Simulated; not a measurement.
## Two states of EuMnSbF

```xyz
8
Lattice="4.2376 -0.0010 0.0039 -0.0010 4.2340 0.0022 0.0086 0.0048 9.2814" Properties=species:S:1:pos:R:3 pbc="T T T"
Sb    0.0134    2.2415    2.9068
Sb    2.1051    4.0801    6.2349
Eu    2.1743    4.2179    1.3902
Eu    0.0547    2.2503    7.9194
Mn    4.1946    4.1021    4.7704
Mn    2.0746    2.1348    4.7085
F     2.0220    2.1970    0.0690
F     4.1991    0.0138    0.1336
```

The numbers come from plane-wave PAW DFT: PBEsol, 420 eV, 4×4×2 (shifted by 0, 0.5, 0.5 steps) k points, fermi-dirac occupations (width 0.1 eV). Nothing was relaxed.

State A: Eu3 up, Eu4 up, Mn5 down, Mn6 down (collinear spin). State B: Eu3 up, Eu4 down, Mn5 up, Mn6 down (collinear spin).

**Question.** Compare the two self-consistent states.

**Answer.** State B is lower by 73.7 meV an atom at zero smearing; in free energy at this smearing B lies -66.9 meV an atom from A.

```csv
state,free energy (meV/atom),largest moment in a small sphere (μB),net moment (μB/cell),gap on mesh (eV),pressure (GPa),largest force (eV/Å)
A,66.9,6.56,6.61,metal,-2.6,2.00
B,0.0,6.59,0.05,0.35,-2.0,2.02
```

Origin: a strained cell with displaced atoms, so it need not be a known compound. Caveats: an odd or shifted mesh can miss the band edges, so this level's true gap may be smaller; no spin-orbit coupling, which can shift this gap by tenths of an eV; atoms or cell far from equilibrium; f shells without a U or exact exchange are poorly placed; semilocal functionals often miss the gap of such magnets; the k mesh is coarse if the cell is a metal.

Timing: of two timed runs behind this (inputs of 8 atoms), the shorter took 2.4 min of wall time and the longer 2.5 min, on one thread (processor not recorded). The program was a development build.
